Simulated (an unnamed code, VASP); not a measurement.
## Si: VASP beside the unnamed code

```
CELL_PARAMETERS angstrom
0.00000 2.70097 2.70097
2.70097 0.00000 2.70097
2.70097 2.70097 0.00000
ATOMIC_POSITIONS crystal
Si 0.00000 0.00000 0.00000
Si 0.25000 0.25000 0.25000
```

Alike in both runs: functional LDA; k mesh 12 × 12 × 12; occupations gaussian, width 0.02 eV; no spin polarisation.

The unnamed code relaxed the structure, and its values are those at the end. VASP's run is a single point on that final structure, the one shown.

```csv
,VASP,unnamed code
version,VASP 6.6.1,unnamed code
potentials or method,"VASP PAW LDA potentials, release 64 (Si)","scalar-relativistic, plane waves, PAW"
plane-wave cutoff (eV),520,420
valence electrons in the cell,8,8
```

```tsv
	VASP	unnamed code	unnamed code less VASP
gap on the k mesh at the Fermi level (eV)	0.44	0.44	+0.002
least direct gap on the mesh (eV)	2.53	2.53	+0.002
pressure (GPa)	0.0	0.0	-0.04
```

A k mesh can miss the band edges. LDA gaps usually lie below the measured ones, often by a third to a half.

Cost of the runs:

|  | VASP | unnamed code |
| --- | --- | --- |
| wall time | not given | 1.5 s |
| run on | 1 core | 4 threads |
| processor | Intel Xeon Platinum 8559C (Emerald Rapids) | Intel Xeon at 2.7 GHz |
| launch command | `mpirun -np 1 vasp_std > vasp.out` | `dft run input.yaml --threads 4 --pin off --max-ram 8192MiB --backend cpu --events-out ev --progress --plain --runs-dir out` |

Each time is that of a single run on a shared host, so it is rough. The unnamed code's time covers its whole relaxation, of 2 steps. The unnamed code was a development build. These times show the scale of the cost.
